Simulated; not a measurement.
All numbers below come from DFT PBE, scalar-relativistic, plane waves, PAW. All cells share a 420 eV cutoff and Γ-centred k meshes spaced at most about 0.3 Å⁻¹ (about 0.25 or finer for metals, 2π included). No spin polarisation.

Each guess is relaxed in cell and atoms at zero pressure, on a coarse mesh first where it starts far from rest and then on a converged one. The steps can't lower the symmetry of the start, but it can rise. Energies are static (0 K, no zero-point motion).

Two unrelaxed guesses for Al₄Te:

A.

```
CELL_PARAMETERS angstrom
-2.15982 2.15982 5.64234
2.15982 -2.15982 5.64234
2.15982 2.15982 -5.64234
ATOMIC_POSITIONS crystal
Al 0.25000 0.75000 0.50000
Al 0.75000 0.25000 0.50000
Al 0.38767 0.38767 0.00000
Al 0.61233 0.61233 0.00000
Te 0.00000 0.00000 0.00000
```

B.

```
CELL_PARAMETERS angstrom
0.00000 5.05797 5.05797
5.05797 0.00000 5.05797
5.05797 5.05797 0.00000
ATOMIC_POSITIONS crystal
Al 0.37613 0.37613 0.37613
Al 0.37613 0.37613 0.87162
Al 0.37613 0.87162 0.37613
Al 0.87387 0.87387 0.37838
Al 0.87387 0.87387 0.87387
Al 0.87162 0.37613 0.37613
Al 0.87387 0.37838 0.87387
Al 0.37838 0.87387 0.87387
Te 0.00000 0.00000 0.00000
Te 0.25000 0.25000 0.25000
```

Question: Which guess leads to the lower structure, and by how much?

Answer: A ends lower, by 206 meV/atom. A: I4/mmm at 21.1 Å³/atom → I4/mmm at 20.8 Å³/atom; B: Fd-3m at 25.9 Å³/atom → Fd-3m at 24.4 Å³/atom. Counting Al atoms around Te (those within 1.25 times the shortest such distance or 1.15 times the sum of covalent radii; the shortest distance is added where it is long for a bond), the end of A has Te 8 from 3.1 Å and the end of B has Te 4. End of A. Conventional cell: a = 3.862 Å, c = 13.932 Å. Around Al on a site of symmetry -4m2 lie 8 Al at 2.73–2.80 Å; around Al on a site of symmetry 4mm lie 5 Al at 2.80–2.90 Å and 4 Te at 3.09 Å; Te has 8 Al at 3.09 Å. End of B. Conventional cell: a = 9.921 Å. Al has 3 Al at 2.66 Å and 1 Te at 2.67 Å; Te is surrounded by 4 Al at 2.67 Å.

Ends held by symmetry can be saddle points. Even the lowest of the cells shown lies +0.16 eV/atom against the elements. These runs have no spin–orbit coupling, which can matter for Te. Some candidate types were left out of the draw beforehand, so a known form may be missing.
